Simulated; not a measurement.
Density of states of a OsPt cell (elements on a fcc lattice, relaxed), per eV and atom, broadened by Gaussian smearing of width 0.1 eV and averaged over bins of 0.3 eV, from 8 eV under the Fermi level at most up to where the solved bands end.

Computed with DFT PBE, scalar-relativistic, plane waves, PAW.

Plane waves to 420 eV, a k mesh through Γ of 6×6×6 on the computed 20-atom cell and Gaussian smearing (0.10 eV); no spin polarisation.

```
CELL_PARAMETERS angstrom
-5.85290 3.92015 1.96589
5.86183 3.93099 -1.96093
-1.94424 -3.93144 -5.85462
ATOMIC_POSITIONS crystal
Os 0.04384 0.35429 0.90235
Os 0.08288 0.68230 0.79586
Os 0.66110 0.55407 0.69787
Os 0.70064 0.89198 0.59935
Os 0.35605 0.44878 0.29795
Os 0.75064 0.26044 0.49914
Os 0.79054 0.59047 0.40604
Os 0.45789 0.16399 0.11270
Os 0.89054 0.30680 0.19705
Os 0.94918 0.63816 0.09065
Pt 0.54740 0.85247 0.89762
Pt 0.14503 0.04494 0.70385
Pt 0.19220 0.40063 0.59347
Pt 0.24403 0.74455 0.49325
Pt 0.60644 0.20369 0.80365
Pt 0.30359 0.10501 0.39819
Pt 0.39828 0.80095 0.20134
Pt 0.99748 0.99739 0.99781
Pt 0.84861 0.94852 0.30428
Pt 0.50079 0.49836 0.00205
```

| E − E_F (eV) | total | Pt 5d | Os 5d | Pt 6s | Os 6s |
| --- | --- | --- | --- | --- | --- |
| -7.90 | 0.204 | 0.023 | 0.018 | 0.085 | 0.072 |
| -7.60 | 0.384 | 0.093 | 0.078 | 0.112 | 0.094 |
| -7.30 | 0.639 | 0.210 | 0.174 | 0.132 | 0.114 |
| -7.00 | 0.904 | 0.348 | 0.280 | 0.139 | 0.126 |
| -6.70 | 1.212 | 0.538 | 0.418 | 0.122 | 0.122 |
| -6.40 | 1.281 | 0.624 | 0.466 | 0.090 | 0.089 |
| -6.10 | 1.240 | 0.641 | 0.468 | 0.062 | 0.057 |
| -5.80 | 1.119 | 0.622 | 0.412 | 0.039 | 0.033 |
| -5.50 | 0.939 | 0.551 | 0.339 | 0.019 | 0.016 |
| -5.20 | 1.198 | 0.741 | 0.403 | 0.017 | 0.015 |
| -4.90 | 1.155 | 0.728 | 0.366 | 0.020 | 0.018 |
| -4.60 | 1.219 | 0.759 | 0.382 | 0.030 | 0.025 |
| -4.30 | 1.302 | 0.791 | 0.410 | 0.040 | 0.031 |
| -4.00 | 1.412 | 0.840 | 0.462 | 0.042 | 0.035 |
| -3.70 | 1.553 | 0.897 | 0.524 | 0.048 | 0.043 |
| -3.40 | 1.631 | 0.862 | 0.641 | 0.043 | 0.042 |
| -3.10 | 1.541 | 0.740 | 0.686 | 0.037 | 0.037 |
| -2.80 | 1.308 | 0.598 | 0.604 | 0.031 | 0.033 |
| -2.50 | 1.237 | 0.600 | 0.540 | 0.027 | 0.028 |
| -2.20 | 1.169 | 0.590 | 0.477 | 0.028 | 0.028 |
| -1.90 | 1.078 | 0.535 | 0.461 | 0.022 | 0.021 |
| -1.60 | 1.057 | 0.496 | 0.484 | 0.021 | 0.020 |
| -1.30 | 0.966 | 0.418 | 0.460 | 0.021 | 0.020 |
| -1.00 | 0.933 | 0.393 | 0.471 | 0.019 | 0.018 |
| -0.70 | 1.003 | 0.427 | 0.503 | 0.022 | 0.020 |
| -0.40 | 0.908 | 0.369 | 0.474 | 0.018 | 0.021 |
| -0.10 | 0.836 | 0.316 | 0.457 | 0.017 | 0.021 |
| 0.20 | 0.884 | 0.310 | 0.505 | 0.019 | 0.022 |

The columns after the total are the largest Löwdin projections on the valence shells of the potentials, so they needn't add up, and the weight of a shell that a potential lacks goes to other orbitals. The cell has no gap on the mesh.

Spin-orbit coupling is left out, which matters for the bands of heavy elements.

Cost: 2 runs of about 31 core-minutes in all (earlier runs that led there not counted), on Arm Neoverse V1 (shared hosts).